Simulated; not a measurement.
This trial cell of VMoN₂ was written down by chemical analogy (P-3m1, No. 164). Its size is a guess.

```xyz
4
Lattice="3.1092 0.0000 0.0000 -1.5546 2.6926 0.0000 0.0000 0.0000 5.3752" Properties=species:S:1:pos:R:3 pbc="T T T"
V     0.0000    0.0000    0.0000
Mo    0.0000    0.0000    2.6876
N     1.5546    0.8975    4.0314
N     0.0000    1.7951    1.3438
```

Theory: DFT PBE, scalar-relativistic, plane waves, PAW. Cutoff 420 eV, Gaussian smearing, Γ-centred meshes. Cell and atoms relax first on a coarse mesh, the cell is then made exact in the group found at 0.06 to 0.08 Å, and last on a converged mesh; the steps can't lower the symmetry of their start. Collinear spin, starting moments V 2.0; Mo 1.0 μB; the moments died out early, so the last step has no spin.

A guess keeps its type if space group and coordination stay and the shape of the cell changes little (axis ratios within about 15 %, angles within 6°); the volume may change.

Task: Does it keep its structure type, or change into something else?

Result: It keeps its type. The symmetry stays P-3m1 (No. 164). The volume per atom shrinks by 16.6 %, from 11.2 to 9.4 Å³. The shortest distance goes from 2.24 Å (Mo–N and V–N) to 2.07 Å (V–N). The ratio c/a of the conventional cell changes by a factor of 1.13. Counting neighbours within 15 % of an atom's shortest distance, the start has Mo 6, N 6, V 6 and the end Mo 6, N 6, V 6.

The last run used a 12×12×8 mesh (in the run's order of axes) for its 4-atom cell and Gaussian smearing of 0.10 eV. Trial moments died out on the coarse mesh, so the last step has no spin; another magnetic start might hold. A structure relaxed within its symmetry needn't be a true minimum. Another cell of the same search, in P-6m2, lies 17 meV/atom lower, so this cell isn't the stable form at this level.

Run times: 3 of the runs behind this (PBE cell relaxation; inputs of 4 atoms) took 18 to 45 s of wall time each, on one thread of Intel Xeon Platinum 8488C (Sapphire Rapids). Launch command: `dft run input.yaml --threads 1 --pin off --max-ram 2560MiB --backend cpu --events-out ev --progress --plain --runs-dir out`. The hosts were shared, so the times are rough. The program was a development build.
